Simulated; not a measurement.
**Rb₂IrBr₆: relaxation**

Input:

```yaml
crystal:
  lattice:
    - [0.0, 5.41609098, 5.41609098]
    - [5.41609098, 0.0, 5.41609098]
    - [5.41609098, 5.41609098, 0.0]
  atoms:
    - { symbol: Ir, position: [0.0, 0.0, 0.0], spin: 5.0 }
    - { symbol: Rb, position: [0.25, 0.25, 0.25] }
    - { symbol: Rb, position: [0.75, 0.75, 0.75] }
    - { symbol: Br, position: [0.767158457, 0.232841543, 0.232841543] }
    - { symbol: Br, position: [0.232841543, 0.767158457, 0.767158457] }
    - { symbol: Br, position: [0.232841543, 0.767158457, 0.232841543] }
    - { symbol: Br, position: [0.767158457, 0.232841543, 0.767158457] }
    - { symbol: Br, position: [0.232841543, 0.232841543, 0.767158457] }
    - { symbol: Br, position: [0.767158457, 0.767158457, 0.232841543] }
kpoints:
  mp_grid: { grid: [4, 4, 4], shift: [0, 0, 0] }
magnetization:
  spin_polarized: true
scf:
  occupations: { method: fermi_dirac }
  lower_state_search: "off"
hamiltonian:
  pseudopotentials: { kind: paw }
  xc: pbesol
  hubbard:
    projectors: all-electron-ortho-atomic
    sites: [{ species: Ir, l: d, u_eff: 1.49 }]
basis:
  ecutwfc: 420
  fft_grid_basis: typed
relax:
  max_steps: 80
  f_tol: 0.03
output:
  forces: true
  stress: true
  eigenvalues: true
  bader: true
  populations: true
  elf: true
  write_potential: true
  volumetric_format: npy
  dos:
    e_range: [-12, 8]
    de: 0.05
    projected: { site_lists: { Br: [Br], Ir: [Ir], Rb: [Rb] } }
  write_density: true
checkpoint:
  read: saved_state
```

Run with:

```bash
dft run input.yaml --threads 2 --pin off --max-ram 4096MiB --backend cpu --events-out ev --progress --plain --runs-dir out
```

Origin of the cell: a known structure type with other elements, at an estimated volume, so it need not be a known compound.

The smearing width isn't typed, so it takes its default of 0.1 eV.

The saved state is a converged single point of the same cell, with its larger moments on Ir1 up.

Steps:

```csv
step,ΔF (meV/atom),max force component (eV/Å),SCF iterations,step was
1,0.0,0.528,12,accepted
2,-5.5,0.357,7,accepted
3,-8.6,0.022,6,accepted
4,-8.6,0.022,6,accepted
```

Before:

Space group Fm-3m (No. 225); the run's cell has a = 7.660 Å, b = 7.660 Å, c = 7.660 Å, α = 60.00°, β = 60.00°, γ = 60.00°. Shortest distances: Br–Ir 2.52 Å, Br–Br 3.57 Å.

The relaxed structure.

Space group Fm-3m (No. 225); the run's cell has a = 7.660 Å, b = 7.660 Å, c = 7.660 Å, α = 60.00°, β = 60.00°, γ = 60.00°. Shortest distances: Br–Ir 2.48 Å, Br–Br 3.50 Å.

```xyz
9
Lattice="0.0000 5.4161 5.4161 5.4161 0.0000 5.4161 5.4161 5.4161 0.0000" Properties=species:S:1:pos:R:3 pbc="T T T"
Ir    0.0000    0.0000    0.0000
Rb    2.7080    2.7080    2.7080
Rb    8.1241    8.1241    8.1241
Br    2.4767    5.4161    5.4161
Br    8.3555    5.4161    5.4161
Br    5.4161    2.4767    5.4161
Br    5.4161    8.3555    5.4161
Br    5.4161    5.4161    2.4767
Br    5.4161    5.4161    8.3555
```

* Free energy lowered by: 8.6 meV/atom
* Final pressure: -1.26 GPa
* Relaxation steps listed: 4
* Site moments at the end (small spheres, which read low): Ir1 +0.4 μB
* Total moment: 0.75 μB

Caveats: no spin-orbit coupling, though heavy elements are present; the SCF threshold is looser than advised for a stress; the magnetic state was chosen at the start cell and may not be the lowest after relaxing; the relaxation held the start's symmetry, so the end may be a saddle point.

It ran for 64 s on 2 threads of Arm Neoverse V2, with other jobs on the host, peak memory 0.8 GiB, from a saved density.
